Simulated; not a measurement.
# Yb, diamond: geometry optimisation

These are results of an electronic-structure code, DFT, revPBE, plane waves (420 eV) with PAW, scalar-relativistic, not measurements. (PAW data from PBE, frozen cores regenerated.)

k-point mesh 7×7×7, Fermi-Dirac smearing 0.1 eV, no spin polarisation. Cell and atoms relax.

Starting structure:

```yaml
crystal:
  lattice:
    - [0.0, 3.8197026988, 3.8197026988]
    - [3.8197026988, 0.0, 3.8197026988]
    - [3.8197026988, 3.8197026988, 0.0]
  atoms:
    - { symbol: Yb, position: [0.125, 0.125, 0.125] }
    - { symbol: Yb, position: [0.875, 0.875, 0.875] }
hamiltonian:
  xc: revpbe
  pseudopotentials:
    kind: paw
    paw:
      Yb: "pseudopotentials/Yb.paw"
basis:
  ecutwfc: 420
  fft_grid_basis: typed
kpoints:
  mp_grid: { grid: [7, 7, 7], shift: [0, 0, 0] }
magnetization:
  spin_polarized: false
scf:
  occupations: { method: fermi_dirac, width: 0.1 }
relax:
  max_steps: 60
  f_tol: 0.01
  cell: {}
```

What cell does the relaxation end in?

Fd-3m with a = 8.874 Å; 87.34 Å³ per atom against 55.73 at the start (56.7 %).

How much energy does the relaxation gain?

191.4 meV per atom.

Path of the relaxation (the plane waves are chosen anew near the end, which can shift the energy a little):

| step | E − E(final) (meV/atom) | V (Å³/atom) | P (GPa) | max force (eV/Å) |
| --- | --- | --- | --- | --- |
| 0 | 191.42 | 55.730 | 2.35 | 0.000 |
| 1 | 121.48 | 61.386 | 1.72 | 0.000 |
| 2 | 49.11 | 70.496 | 0.93 | 0.000 |
| 3 | 15.50 | 80.465 | 0.20 | 0.000 |
| 4 | 14.58 | 83.765 | -0.08 | 0.000 |
| 5 | 14.25 | 82.842 | 0.01 | 0.000 |
| 6 | 3.12 | 82.842 | 0.20 | 0.000 |
| 7 | 1.53 | 84.958 | 0.11 | 0.000 |
| 8 | 1.10 | 87.345 | 0.02 | 0.000 |
| 9 | 0.00 | 87.345 | 0.03 | 0.000 |

Cost: the revPBE relaxation behind this (2 atoms in its input) took 15 s on 2 threads (processor not recorded). The program was a development build.
